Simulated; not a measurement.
An input:

```yaml
crystal:
  lattice:
    - [4.8120807524, 0.0, 0.0]
    - [0.0, 4.8120807524, 0.0]
    - [0.0, 0.0, 4.8120807524]
  atoms:
    - { symbol: Ru, position: [1.0, 1.0, 1.0] }
    - { symbol: Ru, position: [0.5, 0.5, 0.5] }
    - { symbol: Ru, position: [0.25, 0.0, 0.5] }
    - { symbol: Ru, position: [0.75, 1.0, 0.5] }
    - { symbol: Ru, position: [0.5, 0.25, 1.0] }
    - { symbol: Ru, position: [0.5, 0.75, 0.0] }
    - { symbol: Ru, position: [0.0, 0.5, 0.25] }
    - { symbol: Ru, position: [0.0, 0.5, 0.75] }
hamiltonian:
  xc: r2scan
  pseudopotentials:
    kind: paw
    paw:
      Ru: "pseudopotentials/Ru.paw"
basis:
  ecutwfc: 500
  fft_grid_basis: typed
kpoints:
  mp_grid: { grid: [7, 7, 7], shift: [0, 0, 0] }
magnetization:
  spin_polarized: false
scf:
  occupations: { method: fermi_dirac, width: 0.1 }
```

Output

```
Engine: dft, x86_64-unknown-linux-gnu
Pseudopotentials: kind: paw
Pseudopotential: Ru, paw, valence charge 16, recommended cutoff 500 eV (meta_gga) 
Functional definition: r2SCAN
  parameter k0 = 0.174
  parameter k1 = 0.065
  parameter a1 = 4.9479
  exchange = r2scan_x(k0 = k0, k1 = k1, a1 = a1)
  correlation = r2scan_c
Crystal: 8 atoms, lattice volume = 111.429 Å³
Basis set: ecut = 500 eV, 2801 PW (Γ), exchange–correlation on 144×144×144 points (64 copies of the dense FFT grid, shifted against one another)
Bands: 77, of which v1, the nominal top of the filled ones, is band 64 counted from 1 (63 counted from 0)
Symmetry: 48 space group operations
Space group: Pm-3n (ITA 223), of the structure as read, at distance tolerance 4.8e-5 Å
k-points: 20 of 343
Non-local potential: Ru, projectors of the file, l = 0: 3, l = 1: 2, l = 2: 2, l = 3: 1
PAW form: soft (Blöchl's): semilocal exchange-correlation on the pseudo side does not see the compensation charge
PAW frozen core: Ru, regenerated for the run's functional (the file was generated under x = pbe(κ = 0.804, μ = 0.2195149727645171), c = pbe(β = 0.06672455060314922))
PAW one-centre angular grid: Ru, 590 points (default); XC on 160 Gauss nodes
Initial density: superposition of atomic densities (neutral atoms: chi_scale 0, normalization atom), corrected by the library's trained network
Initial wavefunctions: pseudopotential atomic-orbital guess
Functional: x = r2scan, c = r2scan; τ floored in thin density (d = 2e-4 eV/Å³)
SCF iter   1: F=—  HF=-47122.545460 eV  |F-HF|=—  |Δ(HF+E_count)|=         —  Δρ=1.42e-2  dr2=1.57e-1  dr2_τ=6.23e-2  ethr=1.77e-3  ⟨swp⟩=5.0  Hψ=4784  notcnv=0
SCF iter   2: F=—  HF=-47122.584250 eV  |F-HF|=—  |Δ(HF+E_count)|=   3.88e-2  Δρ=1.00e-2  dr2=1.26e-1  dr2_τ=2.11e-2  ethr=1.22e-4  ⟨swp⟩=2.7  Hψ=2933  notcnv=0
SCF iter   3: F=—  HF=-47122.578348 eV  |F-HF|=—  |Δ(HF+E_count)|=   5.90e-3  Δρ=5.30e-3  dr2=1.25e-2  dr2_τ=1.49e-3  ethr=9.87e-5  ⟨swp⟩=1.1  Hψ=1542  notcnv=0
SCF iter   4: F=—  HF=-47122.579282 eV  |F-HF|=—  |Δ(HF+E_count)|=   9.33e-4  Δρ=1.10e-3  dr2=7.92e-4  dr2_τ=6.49e-5  ethr=9.77e-6  ⟨swp⟩=1.5  Hψ=1853  notcnv=0
SCF iter   5: F=—  HF=-47122.579423 eV  |F-HF|=—  |Δ(HF+E_count)|=   1.41e-4  Δρ=1.94e-4  dr2=3.04e-5  dr2_τ=2.38e-6  ethr=6.19e-7  ⟨swp⟩=2.0  Hψ=2305  notcnv=0
SCF iter   6: F=—  HF=-47122.579433 eV  |F-HF|=—  |Δ(HF+E_count)|=   1.04e-5  Δρ=5.31e-5  dr2=1.82e-6  dr2_τ=1.76e-7  ethr=2.38e-8  ⟨swp⟩=2.5  Hψ=2732  notcnv=0
SCF iter   7: F=—  HF=-47122.579435 eV  |F-HF|=—  |Δ(HF+E_count)|=   1.30e-6  Δρ=2.37e-5  dr2=9.20e-7  dr2_τ=7.60e-8  ethr=1.42e-9  ⟨swp⟩=2.1  Hψ=2729  notcnv=0
SCF iter   8: F=-47122.579435 eV  HF=-47122.579435 eV  |F-HF|=1.43e-9  |Δ(HF+E_count)|=   2.52e-8  Δρ=3.87e-6  dr2=1.00e-8  dr2_τ=1.53e-9  ethr=7.81e-11  ⟨swp⟩=1.9  Hψ=3590  notcnv=0
SCF 1 converged in 8 iterations: F = -47122.579435 eV  dr2 = 1.00e-8
SCF converged after 8 iterations
Free energy (F): -47122.579435 eV
Harris-Foulkes:  -47122.579435 eV  (|F-HF|=1.43e-9)
Internal energy: -47122.243804 eV  (E = F + TS)
E sigma→0 (E₀):  -47122.411619 eV
Entropy (-TS):   -0.335630 eV (-41.954 meV/atom)
Fermi energy:    22.822232 eV
--- Per-component energies (eV) ---
  E_band       = -628.781017
  E_kinetic    = 4113.485651
  E_local      = -10355.204724  (includes V_loc(G=0)·N_el)
  E_nonlocal   = 2749.847508
  E_hartree    = 3337.561902
  E_xc         = -1471.329130
  E_vxc        = -2131.251956  (∫ρ·V_xc dr)
  E_paw        = -27833.677131  (= ΣΔE_a)
  E_vpaw       = -1830.764738  (= ΣTr[D̂ρ^β])
  E_aug_tail   = 0.000798  (compensation charges beyond the density's cutoff)
  E_vtau       = 149.986393  (kinetic-family band-sum trace: ∫τ·v_τ [+ j·A + Jᵃ·Aᵃ] dr)
  E_ewald      = -17660.441033
  E_core_change = -2.487645  (= ΣΔE_core)
  E_smearing   = -0.335630  (= −TS)
  E_closure    = 0.000000  (closes the sum)
  Σ components = -47122.579435   (vs F -47122.579435, Δ=0.00e0)
```

Timing: the run behind this (8 atoms in its input) needed 22 s on 2 threads (processor not recorded). The program was a development build.
